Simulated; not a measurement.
Sr: pressure and energy change per atom as volume scale varies

Results calculated with an electronic-structure code, not measured. Plane-wave DFT, scalar-relativistic PAW made under PBE with cores redone for the functional, no dispersion; the given relaxed cell is scaled uniformly, energy at zero smearing counts from the unscaled cell, pressure at the given Fermi-Dirac smearing is positive in compression.

The cell before it is scaled or strained (space group P6_3/mmc, No. 194):
```
cell vectors (Å)
   4.3376     0.0000     0.0000
  -2.1688     3.7565     0.0000
   0.0000     0.0000     7.1100
atoms (fractions of the cell vectors)
Sr  0.33333  0.66667  0.25000
Sr  0.66667  0.33333  0.75000
```

Settings of every row: spin polarised no; functional revPBE; wave cutoff 420 eV; smearing width 0.1 eV; k mesh 10x10x5.

Atom starting moment: 0 on all atoms.

Limits: the cell comes from a prototype or a list of computed structures and needn't be the stable phase.

```csv
row,volume scale,V (Å³/atom),pressure (GPa),energy change per atom (meV)
1,0.88,50.975,1.71,33.49
2,0.92,53.292,1.05,14.06
3,0.96,55.609,0.48,3.32
4,1.04,60.243,-0.4,3.02
5,1.08,62.56,?,?
6,1.12,64.877,-1.03,24.4
```

Question: what pressure and energy change per atom should row 5 give?

Worked fit of pressure. Take u = (V_r/V)^(2/3) − 1 with V_r = 55.609 Å³ an atom, which is twice the finite (Eulerian) strain; such expansions in the strain, on which the Birch-Murnaghan equation of state is built, carry the rest volume and the bulk modulus. The shown rows have u = 0.05972, 0.02878, 0, -0.05196, -0.09766. Least squares give pressure = 0.482 + 18.65 × u + 32.4 × u² GPa; a straight line predicts inner rows, each left out in turn, worse (root mean square 0.093 against 0.0043 GPa). All shown rows lie on it to the printed digit. The pressure vanishes at u = -0.0271, or V = 57.95 Å³ an atom, and there the bulk modulus at fixed shape and fractions is B = −V dP/dV = (2/3)(1 + u) dP/du = 11 GPa. Letting shape and atoms relax would as a rule lower it, by much in layered, chain or molecular crystals. The withheld row has u = -0.07552, so the fit gives 0.482 + 18.65 × (-0.07552) + 32.4 × (-0.07552)² = -0.74 GPa.

The calculation gave -0.74 GPa. The fit meets it to the printed digit.

Worked fit of energy change per atom. Take u = (V_r/V)^(2/3) − 1 with V_r = 55.609 Å³ an atom, which is twice the finite (Eulerian) strain; such expansions in the strain, on which the Birch-Murnaghan equation of state is built, carry the rest volume and the bulk modulus. The shown rows have u = 0.05972, 0.02878, 0, -0.05196, -0.09766. Least squares give energy change per atom = 3.171 + 235.38 × u + 4618.7 × u² meV; a straight line predicts inner rows, each left out in turn, worse (root mean square 13 against 0.51 meV). The rows lie off it by -0.21, 0.29, 0.15, -0.39, 0.17 (root mean square 0.26 meV). The withheld row has u = -0.07552, so the fit gives 3.171 + 235.38 × (-0.07552) + 4618.7 × (-0.07552)² = 11.74 meV.

The calculation gave 11.42 meV. The fit lies 0.32 meV (2.8 % of the value, 1.1 % of the column's range) above it; its largest miss of a shown row is 0.39 meV.

Cost: 7 timed runs behind this (revPBE equation of state; inputs of 2 atoms) needed 0.81 to 1.7 s of wall time each (median 0.93 s), on 2 threads (processor not recorded). The program was a development build.
